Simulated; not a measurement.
# K3Sb: the cell at several levels of theory

Cell and atoms of K3Sb (BiF3 type) are relaxed in turn with PBE, r2SCAN and PBEsol. This is a trial cell built on a prototype, not taken from a measured structure, and it needn't be the compound's ground state.

Program: an electronic-structure code. PAW datasets, plane waves, zero pressure. No spin polarisation. The prototype was imposed, so other structures may be more stable.

## Step 1: Starting point

The symmetry is Fm-3m (No. 225, cubic); a = 8.025 Å in the conventional setting, 32.30 Å³ an atom. Near K stand 4 K at 3.47 Å and 4 Sb at 3.47 Å; near K stand 8 K at 3.47 Å; near Sb stand 8 K at 3.47 Å.

Structure file:

```xyz
4
Lattice="0.0000 4.0123 4.0123 4.0123 0.0000 4.0123 4.0123 4.0123 0.0000" Properties=species:S:1:pos:R:3 pbc="T T T"
K     2.0062    2.0062    2.0062
K     6.0185    6.0185    6.0185
K     4.0123    4.0123    4.0123
Sb    0.0000    0.0000    0.0000
```

## Step 2: Relaxation with PBE

File input.yaml:

```yaml
crystal:
  lattice:
    - [0.0, 4.0123130162, 4.0123130162]
    - [4.0123130162, 0.0, 4.0123130162]
    - [4.0123130162, 4.0123130162, 0.0]
  atoms:
    - { symbol: K, position: [0.25, 0.25, 0.25] }
    - { symbol: K, position: [0.75, 0.75, 0.75] }
    - { symbol: K, position: [0.5, 0.5, 0.5] }
    - { symbol: Sb, position: [0.0, 0.0, 0.0] }
kpoints:
  mp_grid: { grid: [6, 6, 6] }
hamiltonian:
  xc: pbe
scf:
  occupations: { method: fermi_dirac, width: 0.02 }
relax:
  f_tol: 0.005
  cell: {}
output:
  write_density: true
  write_potential: true
  elf: true
  volumetric_format: npy
```

The run is started by

```sh
$ dft run input.yaml --threads 2 --pin off --max-ram 2211MiB --backend cpu --events-out ev --progress --plain --runs-dir out
```

Output:

```text
Warning: RAYON_NUM_THREADS=2 ignored (pool sized by the plan → 2); use --threads N
Engine: dft, x86_64-unknown-linux-gnu
Pseudopotentials: kind: paw
Pseudopotential: K, paw, valence charge 9, recommended cutoff 420 eV (normal), K.paw
Pseudopotential: Sb, paw, valence charge 15, recommended cutoff 420 eV (normal), Sb.paw
Functional definition: PBE
  parameter kappa = 0.804
  parameter beta = 0.06672455060314922
  exchange = pbe_x(kappa = kappa, mu = beta*pi^2/3)
  correlation = pbe_c(beta = beta)
Crystal: 4 atoms, lattice volume = 129.186 Å³
Basis set: ecut = 420 eV, 2565 PW (Γ), exchange–correlation on 80×80×80 points (8 copies of the dense FFT grid, shifted against one another)
Bands: 26, of which v1, the nominal top of the filled ones, is band 21 counted from 1 (20 counted from 0)
Symmetry: 48 space group operations
Space group: Fm-3m (ITA 225), of the structure as read, at distance tolerance 5.1e-5 Å
k-points: 16 of 216
Non-local potential: K, projectors of the file, l = 0: 3, l = 1: 2, l = 2: 2
Non-local potential: Sb, projectors of the file, l = 0: 2, l = 1: 2, l = 2: 2, l = 3: 2
PAW form: soft (Blöchl's): semilocal exchange-correlation on the pseudo side does not see the compensation charge
PAW one-centre angular grid: K, 110 points (default); XC on 64 Gauss nodes
PAW one-centre angular grid: Sb, 590 points (default); XC on 64 Gauss nodes
Initial density: superposition of atomic densities (neutral atoms: chi_scale 0, normalization atom), corrected by the library's trained network
Initial wavefunctions: pseudopotential atomic-orbital guess
Functional: x = pbe(κ = 0.804, μ = 0.2195149727645171), c = pbe(β = 0.06672455060314922)
SCF iter   1: F=—  HF=-11099.131285 eV  |F-HF|=—  |Δ(HF+E_count)|=         —  Δρ=5.62e-4  dr2=4.09e-4  ethr=1.77e-3  ⟨swp⟩=8.2  Hψ=2075  notcnv=0
preconditioner: auto → Resta (q_TF=auto, 2.262 Å⁻¹)  ε∞=2.4  [insulator: Δε(μ)=1.412 eV  Ē_g=14.139 eV  σ=0.020 eV  W_gap=1.00  n_scr=26 (ndim 8)  ℏωp=16.7 eV  f_vac=0.000  D(μ)=0.00/eV (n_scr^D=0)  ε∞_Penn≈2.4]
SCF iter   2: F=—  HF=-11099.129605 eV  |F-HF|=—  |Δ(HF+E_count)|=   1.68e-3  Δρ=3.76e-4  dr2=1.60e-4  ethr=9.73e-7  ⟨swp⟩=3.1  Hψ=1048  notcnv=0  defer=13
SCF iter   3: F=—  HF=-11099.129695 eV  |F-HF|=—  |Δ(HF+E_count)|=   9.07e-5  Δρ=1.28e-4  dr2=2.24e-5  ethr=3.82e-7  ⟨swp⟩=2.0  Hψ=688  notcnv=0  defer=13
SCF iter   4: F=—  HF=-11099.129731 eV  |F-HF|=—  |Δ(HF+E_count)|=   3.57e-5  Δρ=3.55e-5  dr2=2.43e-6  ethr=5.33e-8  ⟨swp⟩=2.0  Hψ=464  notcnv=0  defer=13
iter 5 did not close the SCF: its close was put off for the readings that it lacked (scf_convergence_deferred on its scf_iter line)
SCF iter   5: F=-11099.129732 eV  HF=-11099.129732 eV  |F-HF|=2.30e-8  |Δ(HF+E_count)|=   1.00e-6  Δρ=9.51e-6  dr2=9.80e-8  ethr=5.79e-9  ⟨swp⟩=3.0  Hψ=741  notcnv=0  defer=13
SCF iter   6: F=-11099.129732 eV  HF=-11099.129732 eV  |F-HF|=3.27e-11  |Δ(HF+E_count)|=   1.86e-8  Δρ=9.97e-7  dr2=9.01e-10  ethr=2.33e-10  ⟨swp⟩=6.1  Hψ=2558  notcnv=0
SCF 1 converged in 6 iterations: F = -11099.129732 eV  dr2 = 9.01e-10
relax step   1: F+E_penalty+E_count = -11099.12973202 eV  Δ(F+E_penalty+E_count) = +0.000e0 eV  max|allowed force component| = 1.099e-17 eV/Å  Δτ_max = 0.0000 Å  P = +3.805 GPa  Ω = 129.186 Å³  (6 SCF iters, dr2 threshold 1.00e-7 eV, accepted)
Crystal: 4 atoms, lattice volume = 142.729 Å³
Basis set: ecut = 420 eV, 2741 PW (Γ), exchange–correlation on 80×80×80 points (8 copies of the dense FFT grid, shifted against one another)
Initial density: handed on by an earlier stage of this run
Initial wavefunctions: those handed on with the density
iter 1 solved again at ethr=1.08e-5 eV; its pass at ethr=3.10e-3 eV (dr2=4.54e-3 eV) is discarded
SCF iter   1: F=—  HF=-11099.345286 eV  |F-HF|=—  |Δ(HF+E_count)|=         —  Δρ=1.94e-3  dr2=7.11e-3  ethr=1.08e-5  ⟨swp⟩=2.8  Hψ=2536  notcnv=0
eigensolver tolerance schedule calibrated: the retry pair's looser diagonalisation under-reported the residual by θ = 0.36 (0.15/decade); ethr = c·dr2/N_el runs at the constant in force after the calibration composes with the one it found (an armed cap, an earlier calibration), c = 4.6e-2
preconditioner: auto → Resta (q_TF=auto, 2.225 Å⁻¹)  ε∞=2.3  [insulator: Δε(μ)=1.057 eV  Ē_g=14.030 eV  σ=0.020 eV  W_gap=1.00  n_scr=26 (ndim 8)  ℏωp=15.8 eV  f_vac=0.000  D(μ)=0.00/eV (n_scr^D=0)  ε∞_Penn≈2.3]
SCF iter   2: F=—  HF=-11099.344340 eV  |F-HF|=—  |Δ(HF+E_count)|=   9.46e-4  Δρ=9.99e-4  dr2=1.42e-3  ethr=7.82e-6  ⟨swp⟩=2.0  Hψ=784  notcnv=0
SCF iter   3: F=—  HF=-11099.344662 eV  |F-HF|=—  |Δ(HF+E_count)|=   3.22e-4  Δρ=3.76e-4  dr2=2.48e-4  ethr=1.56e-6  ⟨swp⟩=2.1  Hψ=550  notcnv=0
SCF iter   4: F=—  HF=-11099.344774 eV  |F-HF|=—  |Δ(HF+E_count)|=   1.12e-4  Δρ=3.99e-5  dr2=1.75e-6  ethr=2.73e-7  ⟨swp⟩=2.0  Hψ=704  notcnv=0
SCF iter   5: F=-11099.344776 eV  HF=-11099.344776 eV  |F-HF|=1.73e-7  |Δ(HF+E_count)|=   2.09e-6  Δρ=1.13e-5  dr2=1.42e-7  ethr=4.40e-10  ⟨swp⟩=9.0  Hψ=2623  notcnv=0
SCF 2 converged in 5 iterations: F = -11099.344776 eV  dr2 = 1.42e-7
relax step   2: F+E_penalty+E_count = -11099.34477629 eV  Δ(F+E_penalty+E_count) = -2.150e-1 eV  max|allowed force component| = 5.089e-17 eV/Å  Δτ_max = 0.0000 Å  P = +1.483 GPa  Ω = 142.729 Å³  energy of the carried Pulay correction = -7.334e-4 eV  (5 SCF iters, dr2 threshold 4.00e-7 eV, accepted)
Crystal: 4 atoms, lattice volume = 152.954 Å³
Basis set: ecut = 420 eV, 2975 PW (Γ), exchange–correlation on 80×80×80 points (8 copies of the dense FFT grid, shifted against one another)
iter 1 solved again at ethr=6.65e-6 eV; its pass at ethr=3.10e-3 eV (dr2=2.79e-3 eV) is discarded
SCF iter   1: F=—  HF=-11099.400231 eV  |F-HF|=—  |Δ(HF+E_count)|=         —  Δρ=1.33e-3  dr2=4.34e-3  ethr=6.65e-6  ⟨swp⟩=2.2  Hψ=2527  notcnv=0
eigensolver tolerance schedule calibrated: the retry pair's looser diagonalisation under-reported the residual by θ = 0.36 (0.13/decade); ethr = c·dr2/N_el runs at the constant in force after the calibration composes with the one it found (an armed cap, an earlier calibration), c = 5.6e-2
preconditioner: auto → Resta (q_TF=auto, 2.200 Å⁻¹)  ε∞=2.2  [insulator: Δε(μ)=0.781 eV  Ē_g=13.938 eV  σ=0.020 eV  W_gap=1.00  n_scr=26 (ndim 8)  ℏωp=15.3 eV  f_vac=0.000  D(μ)=0.00/eV (n_scr^D=0)  ε∞_Penn≈2.2]
SCF iter   2: F=—  HF=-11099.399456 eV  |F-HF|=—  |Δ(HF+E_count)|=   7.75e-4  Δρ=6.43e-4  dr2=6.37e-4  ethr=5.78e-6  ⟨swp⟩=2.1  Hψ=770  notcnv=0
SCF iter   3: F=—  HF=-11099.399609 eV  |F-HF|=—  |Δ(HF+E_count)|=   1.53e-4  Δρ=2.83e-4  dr2=1.54e-4  ethr=8.50e-7  ⟨swp⟩=1.9  Hψ=446  notcnv=0
SCF iter   4: F=—  HF=-11099.399668 eV  |F-HF|=—  |Δ(HF+E_count)|=   5.87e-5  Δρ=2.72e-5  dr2=1.01e-6  ethr=2.06e-7  ⟨swp⟩=3.0  Hψ=704  notcnv=0
SCF iter   5: F=-11099.399669 eV  HF=-11099.399669 eV  |F-HF|=1.02e-7  |Δ(HF+E_count)|=   1.12e-6  Δρ=8.74e-6  dr2=9.23e-8  ethr=5.33e-10  ⟨swp⟩=9.0  Hψ=2589  notcnv=0
SCF 3 converged in 5 iterations: F = -11099.399669 eV  dr2 = 9.23e-8
relax step   3: F+E_penalty+E_count = -11099.39966917 eV  Δ(F+E_penalty+E_count) = -5.489e-2 eV  max|allowed force component| = 4.742e-17 eV/Å  Δτ_max = 0.0000 Å  P = +0.317 GPa  Ω = 152.954 Å³  energy of the carried Pulay correction = -1.241e-3 eV  (5 SCF iters, dr2 threshold 4.00e-7 eV, accepted)
[... 9 lines left out ...]
relax step   4: F+E_penalty+E_count = -11099.40285483 eV  Δ(F+E_penalty+E_count) = -3.186e-3 eV  max|allowed force component| = 1.735e-17 eV/Å  Δτ_max = 0.0000 Å  P = +0.038 GPa  Ω = 155.995 Å³  energy of the carried Pulay correction = -1.385e-3 eV  (4 SCF iters, dr2 threshold 2.52e-7 eV, accepted)
[... 11 lines left out ...]
relax step   5: F+E_penalty+E_count = -11099.40432102 eV  Δ(F+E_penalty+E_count) = -1.466e-3 eV  max|allowed force component| = 3.180e-17 eV/Å  Δτ_max = 0.0000 Å  P = +0.050 GPa  Ω = 155.995 Å³  stress off target by 5.00e-2 GPa  SCF on the basis re-selected at this cell (its energy is not comparable with the rows above)  (6 SCF iters)
[... 11 lines left out ...]
relax step   6: F+E_penalty+E_count = -11099.40438953 eV  Δ(F+E_penalty+E_count) = -6.851e-5 eV  max|allowed force component| = 1.850e-17 eV/Å  Δτ_max = 0.0000 Å  P = +0.004 GPa  Ω = 156.540 Å³  energy of the carried Pulay correction = -2.329e-5 eV  (4 SCF iters, dr2 threshold 6.25e-9 eV, accepted)
iter 1 solved again at ethr=3.33e-7 eV; its pass at ethr=3.10e-3 eV (dr2=1.40e-4 eV) is discarded
SCF iter   1: F=—  HF=-11099.404345 eV  |F-HF|=—  |Δ(HF+E_count)|=         —  Δρ=3.59e-6  dr2=5.43e-9  ethr=3.33e-7  ⟨swp⟩=3.0  Hψ=3203  notcnv=0
eigensolver tolerance schedule: the retry pair's looser diagonalisation over-reported the residual by 25795.96 of it (diagonalisation noise at an unbounded share of the residual, at the tolerance the schedule requests for it); recorded, not acted on — ethr = c·dr2/N_el stays at c = 1.0e-1
preconditioner: auto → Resta (q_TF=auto, 2.191 Å⁻¹)  ε∞=2.2  [insulator: Δε(μ)=0.673 eV  Ē_g=13.900 eV  σ=0.020 eV  W_gap=1.00  n_scr=26 (ndim 8)  ℏωp=15.1 eV  f_vac=0.000  D(μ)=0.00/eV (n_scr^D=0)  ε∞_Penn≈2.2]
SCF iter   2: F=—  HF=-11099.404410 eV  |F-HF|=—  |Δ(HF+E_count)|=   6.55e-5  Δρ=1.69e-6  dr2=8.99e-10  ethr=1.29e-11  ⟨swp⟩=3.2  Hψ=1013  notcnv=0
SCF iter   3: F=—  HF=-11099.404410 eV  |F-HF|=—  |Δ(HF+E_count)|=   6.73e-8  Δρ=7.59e-7  dr2=2.63e-10  ethr=2.14e-12  ⟨swp⟩=2.9  Hψ=740  notcnv=0
SCF iter   4: F=-11099.404410 eV  HF=-11099.404410 eV  |F-HF|=1.16e-10  |Δ(HF+E_count)|=   1.58e-8  Δρ=1.20e-7  dr2=1.24e-11  ethr=1.00e-12  ⟨swp⟩=5.0  Hψ=2036  notcnv=0
SCF 7 converged in 4 iterations: F = -11099.404410 eV  dr2 = 1.24e-11
relax step   7: F+E_penalty+E_count = -11099.40441036 eV  Δ(F+E_penalty+E_count) = -2.083e-5 eV  max|allowed force component| = 2.544e-17 eV/Å  Δτ_max = 0.0000 Å  P = +0.004 GPa  Ω = 156.540 Å³  stress off target by 3.89e-3 GPa  SCF on the basis re-selected at this cell (its energy is not comparable with the rows above)  (4 SCF iters)
basis re-selected at this cell: Δ(F+E_penalty+E_count) = -2.083e-5 eV, ΔP = -0.000 GPa vs the last step (what re-selecting the basis moved, of the pressure what is left beyond the Pulay correction that the steps carried, after the strain that the cell walked since its last selection, with what the two solves' SCF thresholds leave and, on support functions, any second-order correction that the steps lacked; it is no measure of the basis error at this ecutwfc). This SCF's stress stands 3.89e-3 GPa from its target on what of the cell is left free (relax.cell.stress_tol is 5.00e-2 GPa) and its largest allowed force component is 2.54e-17 eV/Å (relax.f_tol is 5.00e-3 eV/Å): within both
SCF converged after 4 iterations
Free energy (F): -11099.404410 eV
Harris-Foulkes:  -11099.404410 eV  (|F-HF|=1.16e-10)
Internal energy: -11099.404410 eV  (E = F + TS)
E sigma→0 (E₀):  -11099.404410 eV
Fermi energy:    4.732845 eV
--- Per-component energies (eV) ---
  E_band       = -546.844515
  E_kinetic    = 968.022730
  E_local      = -3694.011223  (includes V_loc(G=0)·N_el)
  E_nonlocal   = 401.264039
  E_hartree    = 1475.693712
  E_xc         = -543.113618
  E_vxc        = -589.922394  (∫ρ·V_xc dr)
  E_paw        = -6922.188819  (= ΣΔE_a)
  E_vpaw       = -583.585071  (= ΣTr[D̂ρ^β])
  E_aug_tail   = -0.000012  (compensation charges beyond the density's cutoff)
  E_ewald      = -2785.071220
  E_smearing   = -0.000000  (= −TS)
  E_closure    = 0.000000  (closes the sum)
  Σ components = -11099.404410   (vs F -11099.404410, Δ=0.00e0)
--- Forces (eV/Å), atoms counted from 1 ---
  atom   1  K      0.00000000     0.00000000     0.00000000
  atom   2  K     -0.00000000    -0.00000000    -0.00000000
  atom   3  K      0.00000000    -0.00000000     0.00000000
  atom   4  Sb    -0.00000000     0.00000000    -0.00000000
  max |Σ_I F_I| component: 1.16e-17 eV/Å
--- Stress (GPa, compression-positive) ---
        0.003893      -0.000000      -0.000000
       -0.000000       0.003893      -0.000000
       -0.000000      -0.000000       0.003893
  P = ⅓ Tr σ = 0.0039 GPa (0.039 kbar)
--- Band table (eV; the first three rows and the last of 16) ---
  k-point 0: bands = ["-27.1966", "-26.1986", "-26.1853", "-22.5191", "-22.5191", "-22.5191", "-22.5149", "-22.5149", "-10.7005", "-10.7005", "-10.7005", "-9.7503", "-9.7503", "-9.7503", "-9.6617", "-9.6617", "-9.6617", "-2.8262", "4.3693", "4.3693", "4.3693", "5.0421", "7.2663", "7.2663", "8.0320", "8.0320"]
  k-point 1: bands = ["-27.1964", "-26.1979", "-26.1863", "-22.5190", "-22.5190", "-22.5190", "-22.5149", "-22.5149", "-10.7022", "-10.7022", "-10.7016", "-9.7440", "-9.7440", "-9.7408", "-9.6751", "-9.6666", "-9.6666", "-2.7845", "3.7992", "4.3418", "4.3418", "5.8328", "7.4006", "7.4006", "7.8851", "8.1032"]
  k-point 2: bands = ["-27.1959", "-26.1958", "-26.1890", "-22.5190", "-22.5190", "-22.5189", "-22.5149", "-22.5149", "-10.7057", "-10.7057", "-10.7037", "-9.7282", "-9.7282", "-9.7228", "-9.7008", "-9.6796", "-9.6796", "-2.7015", "3.3163", "4.2922", "4.2922", "6.5612", "7.6698", "7.6698", "8.2226", "8.3164"]
  k-point 15: bands = ["-27.1953", "-26.1939", "-26.1914", "-22.5190", "-22.5190", "-22.5189", "-22.5149", "-22.5149", "-10.7178", "-10.7106", "-10.6979", "-9.7766", "-9.7425", "-9.7165", "-9.6823", "-9.6624", "-9.6577", "-2.6270", "3.4986", "3.9584", "4.1286", "6.2200", "7.1166", "8.3050", "8.3965", "8.7998"]
--- Relaxed structure (5 steps of the walk, 5 accepted, 2 SCFs on fresh bases) ---
  F+E_penalty+E_count = -11099.40441036 eV   max|allowed force component| = 2.544e-17 eV/Å   (the final SCF, on the basis selected at the relaxed cell)
  cell:  # Å, volume = 156.5401 Å³
    - [-2.4839938670744685e-33, 4.27758416035603, 4.27758416035603]
    - [4.27758416035603, -2.9935310589474758e-34, 4.27758416035603]
    - [4.27758416035603, 4.27758416035603, 3.6304525734381076e-34]
  atoms:
    - { symbol: K, position: [0.25, 0.25, 0.25] }
    - { symbol: K, position: [0.7499999999999999, 0.7499999999999999, 0.7499999999999999] }
    - { symbol: K, position: [0.5, 0.5, 0.5] }
    - { symbol: Sb, position: [-9.10571812477354e-34, 8.984466884729193e-34, 4.885674966116737e-34] }
```

Run time: 16 s. Hardware: 2 threads of an x86-64 CPU, shared host; peak memory 0.51 GiB.

Ionic steps:

| step | energy change (meV/atom) | largest force (eV/Å) | pressure (GPa) | volume (Å³/atom) |
| --- | --- | --- | --- | --- |
| 1 | 0.0 | 0.0000 | 3.81 | 32.296 |
| 2 | -53.8 | 0.0000 | 1.48 | 35.682 |
| 3 | -67.5 | 0.0000 | 0.32 | 38.238 |
| 4 | -68.3 | 0.0000 | 0.04 | 38.999 |
| 5 | -68.6 | 0.0000 | 0.05 | 38.999 |
| 6 | -68.7 | 0.0000 | 0.00 | 39.135 |
| 7 | -68.7 | 0.0000 | 0.00 | 39.135 |

Step 5 solves the same cell on a plane-wave basis chosen anew, so the energy can jump there without a move.

The table lists every geometry solved, with passes on a fresh basis, whose energies don't compare exactly with the rows above.

|  | before | after | change |
| --- | --- | --- | --- |
| a (Å) | 8.025 | 8.555 | +6.61 % |
| volume (Å³/atom) | 32.296 | 39.135 | +21.17 % |
| shortest distance (Å) | 3.475 | 3.704 | +6.61 % |
| space group | Fm-3m | Fm-3m | same |

Axes a, b and c in the maps are those of this run's conventional cell (a, b, c = 8.555, 8.555, 8.555 Å).

Density in a lattice plane of the grid's cell (edges 8.56 and 8.56 Å, at 0.000 of the third edge), which holds K and Sb.

Ten even steps from ' ' (0.02 e/Å³) to '@' (23.16 e/Å³):
```
--..                  ......                  ..
                                                
                                                
                                                
                                                
                                                
                                                
                                                
....                  ..--..                  ..
....                  ==@@==                  ..
....                  ..--..                  ..
                                                
                                                
                                                
                                                
                                                
                                                
                                                
--..                  ......                  ..
@@==                  ......                  ==
```
Columns run along the first of these edges and rows up along the second, over one cell in 24 and 20 even steps from the bottom left corner. Atoms in the plane (fractional): K at (0.00, 0.50), K at (0.50, 1.00), Sb at (0.00, 0.00), Sb at (0.50, 0.50).

ELF in the same plane.

Ten even steps from '0' (0.00) to '9' (0.87):
```
013588610599999501688531
345787510168986101578754
678875210001210001257887
887642000000000000024678
665310001356665310001356
000000024678887642000000
210001257887678875210001
986101578754345787510168
999501688531013588610599
689601687520002578610698
999501688531013588610599
986101578754345787510168
210001257887678875210001
000000024678887642000000
665310001356665310001356
887642000000000000024678
678875210001210001257887
345787510168986101578754
013588610599999501688531
002578610698689601687520
```
Columns run along the first of these edges and rows up along the second, over one cell in 24 and 20 even steps from the bottom left corner. Atoms in the plane (fractional): K at (0.00, 0.50), K at (0.50, 1.00), Sb at (0.00, 0.00), Sb at (0.50, 0.50).

Both are smooth fields of the valence electrons: close to the nuclei they are not physical.

Maxima of ELF outside the ion cores: 0.73 beside Sb, off the lines to its neighbours, 1.6 Å from Sb.

[end of part 1 of 2]
